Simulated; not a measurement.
# O started on a Hf site in monoclinic HfO2, 96 atoms, charge +2

Level of theory: DFT, PBEsol, PAW, plane waves.

Command:

```sh
dft run in.yaml --threads 8 --pin off --max-ram 118750MiB --runs-dir r --events-out ev --progress --plain --backend cuda --devices 0,
```

The input less its lattice and atoms:

```yaml
crystal:
  symmetry: { detect: false }
kpoints:
  mp_grid: { grid: [1, 1, 1], shift: [0.25, 0.25, 0.25] }
hamiltonian:
  xc: pbesol
total_charge: 2
scf:
  occupations: { method: fermi_dirac, width: 0.01 }
relax:
  f_tol: 0.03
  max_steps: 80
  escape_saddle: false
  adjacent_minimum: "off"
output:
  forces: true
  eigenvalues: true
  populations: true
  charged_corrections: { epsilon: 18 }
```

Start:

```
Hf O
1.0
    10.19203    0.00000   -0.02812
     0.00000   10.35305    0.00000
    -1.73065    0.00000   10.39827
Hf O
31 65
Direct
  0.13748 0.02161 0.10692
  0.13712 0.02430 0.60223
  0.13894 0.51982 0.10314
  0.13847 0.52388 0.60308
  0.63897 0.02137 0.10283
  0.63994 0.02278 0.60407
  0.63660 0.51863 0.10623
  0.36311 0.26981 0.14419
  0.36191 0.26927 0.64702
  0.36316 0.77499 0.14791
  0.35875 0.77345 0.64409
  0.86441 0.27170 0.14952
  0.86031 0.26976 0.64702
  0.86169 0.77428 0.14728
  0.86304 0.77202 0.64824
  0.36016 0.47841 0.39359
  0.36354 0.47852 0.89865
  0.36140 0.97900 0.39416
  0.36105 0.97795 0.89485
  0.85908 0.47684 0.39656
  0.85902 0.47607 0.89568
  0.86174 0.97859 0.39514
  0.86189 0.97656 0.89789
  0.13734 0.22598 0.35417
  0.14012 0.22797 0.85438
  0.13571 0.72985 0.35209
  0.13923 0.73165 0.85378
  0.64080 0.23020 0.35438
  0.64161 0.22750 0.85782
  0.64417 0.72740 0.35455
  0.63904 0.72844 0.85445
  0.63599 0.52047 0.60591
  0.03657 0.16870 0.16768
  0.03580 0.17017 0.67262
  0.03839 0.67186 0.17205
  0.03649 0.66813 0.67022
  0.53518 0.16734 0.16961
  0.53432 0.17031 0.66777
  0.54035 0.66941 0.17092
  0.53164 0.66561 0.66944
  0.46266 0.41918 0.07969
  0.46635 0.41934 0.57932
  0.46771 0.91904 0.07962
  0.46535 0.91696 0.57751
  0.96484 0.41843 0.07905
  0.96260 0.41652 0.58271
  0.96293 0.91876 0.08275
  0.96083 0.91703 0.57559
  0.46349 0.32970 0.33059
  0.46542 0.33459 0.82627
  0.46748 0.83068 0.33078
  0.46678 0.83209 0.82782
  0.96344 0.33116 0.32844
  0.96764 0.32940 0.82981
  0.96417 0.83285 0.32990
  0.96578 0.83235 0.83249
  0.03458 0.08355 0.41915
  0.03316 0.08256 0.92009
  0.03811 0.58293 0.42201
  0.03531 0.58110 0.91888
  0.53585 0.07683 0.41914
  0.53951 0.08153 0.92135
  0.53504 0.58234 0.42081
  0.53702 0.58109 0.92525
  0.22498 0.37886 0.23559
  0.22190 0.38051 0.73987
  0.22542 0.88093 0.24448
  0.22321 0.87667 0.73685
  0.72365 0.37777 0.24162
  0.72421 0.37801 0.73912
  0.72367 0.87872 0.23980
  0.72430 0.87749 0.73962
  0.27221 0.12721 0.01212
  0.27823 0.12856 0.50716
  0.27578 0.62993 0.01380
  0.27827 0.63093 0.51098
  0.77550 0.12764 0.01052
  0.77385 0.13182 0.50840
  0.77737 0.62982 0.01076
  0.77787 0.62937 0.50796
  0.27689 0.12063 0.25992
  0.27974 0.12164 0.75948
  0.27813 0.62220 0.25851
  0.28050 0.62082 0.75859
  0.77470 0.12018 0.25958
  0.77449 0.12239 0.75895
  0.77705 0.61749 0.25962
  0.77565 0.62221 0.75924
  0.22694 0.37156 0.49070
  0.22869 0.37218 0.98955
  0.22413 0.87073 0.48879
  0.22460 0.86944 0.99090
  0.71933 0.37204 0.48817
  0.72351 0.37110 0.98899
  0.72404 0.87042 0.48917
  0.72146 0.86805 0.98999
```

Steps:

```tsv
step	energy less the first (eV)	largest force component (eV/Å)
start	0.000	1.391
1	-1.065	2.141
2	-1.839	2.755
3	-2.744	3.003
4	-3.703	1.745
5	-3.958	5.420
6	-4.406	0.757
7	-4.526	0.218
8	-4.531	0.163
9	-4.538	0.042
10	-4.539	0.019
```

End:

```xyz
96
Lattice="10.1920 0.0000 -0.0281 0.0000 10.3531 0.0000 -1.7307 0.0000 10.3983" Properties=species:S:1:pos:R:3 pbc="T T T"
Hf    1.2666    0.2134    1.0706
Hf    0.3189    0.2299    6.2666
Hf    1.2426    5.3819    1.0464
Hf    0.3985    5.3847    6.2710
Hf    6.3470    0.2372    1.0657
Hf    5.4681    0.2038    6.2800
Hf    6.3446    5.3688    1.0898
Hf    3.4510    2.7859    1.5010
Hf    2.5337    2.7084    6.7705
Hf    3.4419    7.9833    1.5062
Hf    2.4430    8.0242    6.6646
Hf    8.5310    2.8129    1.5167
Hf    7.6005    2.8509    6.6810
Hf    8.5315    7.9790    1.5088
Hf    7.6022    7.8992    6.6840
Hf    2.9887    4.9817    4.0039
Hf    2.1562    4.9680    9.3105
Hf    3.0171   10.1168    4.0973
Hf    2.2003   10.0925    9.2946
Hf    8.0193    4.9688    4.1470
Hf    7.1842    4.9731    9.2594
Hf    8.0607   10.1371    4.1109
Hf    7.2333   10.1404    9.2818
Hf    0.8265    2.3703    3.6799
Hf   -0.0514    2.3866    8.8806
Hf    0.7923    7.5480    3.6600
Hf   -0.0597    7.5413    8.8807
Hf    5.9111    2.3616    3.7017
Hf    5.0756    2.4064    8.8681
Hf    5.9662    7.5556    3.6899
Hf    5.1278    7.5472    8.9389
O     4.6531    5.5681    6.2970
O     0.0680    1.7093    1.7991
O    -0.8269    1.7255    7.0012
O     0.0540    6.8898    1.7748
O    -0.7918    6.8873    6.9795
O     5.1595    1.7179    1.7603
O     4.3152    1.7994    6.9147
O     5.1240    6.8519    1.8204
O     4.2593    6.6812    6.9066
O     4.6046    4.3170    0.8141
O     3.5887    4.7197    6.1390
O     4.6703    9.4312    0.7520
O     3.7555    9.4083    5.9867
O     9.7288    4.2856    0.7621
O     8.9116    4.2816    5.9870
O     9.7402    9.4773    0.7820
O     8.8427    9.4464    5.9832
O     4.1622    3.4307    3.4484
O     3.3173    3.4329    8.6047
O     4.1977    8.6445    3.3754
O     3.3586    8.5544    8.4932
O     9.3293    3.4890    3.3843
O     8.4865    3.5332    8.5669
O     9.2820    8.6401    3.3893
O     8.4514    8.6723    8.5752
O    -0.4102    0.8931    4.3917
O    -1.2544    0.8994    9.5920
O    -0.3505    6.0146    4.3759
O    -1.2418    6.0534    9.5809
O     4.7092    0.8500    4.3855
O     3.8976    0.8163    9.5335
O     4.7127    6.0597    4.2249
O     3.8792    6.0442    9.5670
O     1.8706    3.9152    2.4748
O     1.0168    3.9225    7.6934
O     1.8746    9.0890    2.4783
O     1.0022    9.1193    7.6772
O     6.9687    3.9159    2.4898
O     6.1672    3.8431    7.7945
O     6.9688    9.1053    2.4829
O     6.0722    9.0791    7.6876
O     2.8290    1.3170    0.0761
O     1.9151    1.3066    5.3020
O     2.8105    6.5075    0.0820
O     1.9472    6.5416    5.2529
O     7.9119    1.3362    0.0951
O     7.0250    1.2740    5.3132
O     7.8968    6.4981    0.1281
O     7.1658    6.5991    5.1688
O     2.3773    1.2454    2.6929
O     1.5279    1.2611    7.8804
O     2.3514    6.4242    2.6592
O     1.5164    6.4397    7.8792
O     7.4713    1.2601    2.6994
O     6.5959    1.2245    7.8822
O     7.4721    6.4278    2.6530
O     6.6734    6.5563    8.0212
O     1.5928    3.8293    5.1212
O     0.5879    3.8372   10.2893
O     1.4012    9.0316    5.0802
O     0.6012    9.0189   10.2777
O     6.6421    3.7264    5.0396
O     5.6570    3.8458   10.3213
O     6.4978    9.0396    5.1017
O     5.7002    9.0040   10.2947
```

Self-consistency was reached.

Time: 29 s of wall time on one NVIDIA GB300 with 8 processor threads, on a host shared with other runs; peak host memory 2.1 GiB.

(1) How much energy did the relaxation gain, and which atom moved most?

The run had no spin, and a state with a moment may lie lower. The one k point has no symmetry partners, which can distort the end along one axis.

Results:

(1) 4.54 eV in 10 steps, from a start with small random displacements; atom 32 (O) moved 0.80 Å, the median atom 0.05 Å (drift of the whole cell removed).
